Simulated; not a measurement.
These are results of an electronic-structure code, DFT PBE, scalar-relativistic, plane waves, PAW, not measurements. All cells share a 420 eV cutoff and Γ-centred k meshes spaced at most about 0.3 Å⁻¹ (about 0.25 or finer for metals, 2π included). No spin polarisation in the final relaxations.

Temperature and zero-point effects are left out.

Two forms of TaAl3N4 were relaxed alike.

A.

Space group P4/mmm (No. 123). a = 2.960 Å, b = 2.960 Å, c = 8.489 Å, α = 90.00°, β = 90.00°, γ = 90.00°
```
atom  site  symmetry       x       y       z
  Ta    1d     4/mmm  0.5000  0.5000  0.5000
  Al    2g       4mm  0.0000  0.0000  0.2372
  Al    1c     4/mmm  0.5000  0.5000  0.0000
   N    1a     4/mmm  0.0000  0.0000  0.0000
   N    2h       4mm  0.5000  0.5000  0.2344
   N    1b     4/mmm  0.0000  0.0000  0.5000
```

B.

Space group P-6m2 (No. 187). a = 2.880 Å, b = 2.880 Å, c = 10.658 Å, α = 90.00°, β = 90.00°, γ = 120.00°
```tsv
atom	site	symmetry	x	y	z
Ta	1a	-6m2	0.0000	0.0000	0.0000
Al	2g	3m.	0.0000	0.0000	0.2574
Al	1b	-6m2	0.0000	0.0000	0.5000
N	2i	3m.	0.6667	0.3333	0.8632
N	2i	3m.	0.6667	0.3333	0.3782
```

Question: Which form is favoured at zero pressure, and by what margin per atom?

Answer: A is lower, by 242 meV/atom. A has Ta and Al ordered on rock salt sites, space group P4/mmm (No. 123), 9.3 Å³/atom and no gap on its mesh; B has Ta and Al ordered on tungsten carbide sites, space group P-6m2 (No. 187), 9.6 Å³/atom and a gap of 0.04 eV. In A, Ta is surrounded by 4 N at 2.09 Å, 2 N at 2.26 Å, 4 Ta at 2.96 Å and 8 Al at 3.06 Å; Al on a site of symmetry 4mm is surrounded by 5 N at 2.01–2.09 Å, 1 N at 2.23 Å, 8 Al at 2.90–2.96 Å and 4 Ta at 3.06 Å; N on a site of symmetry 4/mmm has 6 Al at 2.01–2.09 Å; 3 more sites not described. In B, Ta is surrounded by 6 N at 2.21 Å, 2 Al at 2.74 Å and 6 Ta at 2.88 Å; Al on a site of symmetry 3m has 6 N at 2.10 Å, 1 Al at 2.59 Å and 1 Ta at 2.74 Å; N on its first site is surrounded by 3 Al at 2.10 Å and 3 Ta at 2.21 Å; 2 more sites not described. Both come from invented guesses. A third cell relaxed alike, in P-3m1, lies 35 meV/atom below the lower of the two.

Spin–orbit coupling, which can matter for Ta, is left out. Cells relaxed within their symmetry can be saddle points.

Timing: 3 of the runs behind this (PBE cell relaxation; inputs of 8 atoms) needed 19 to 35 s of wall time each, on one thread of Intel Xeon 6975P-C (Granite Rapids). Launch command: `dft run input.yaml --threads 1 --pin off --max-ram 2560MiB --backend cpu --events-out ev --progress --plain --runs-dir out`. The hosts were shared with other jobs. The program was a development build.
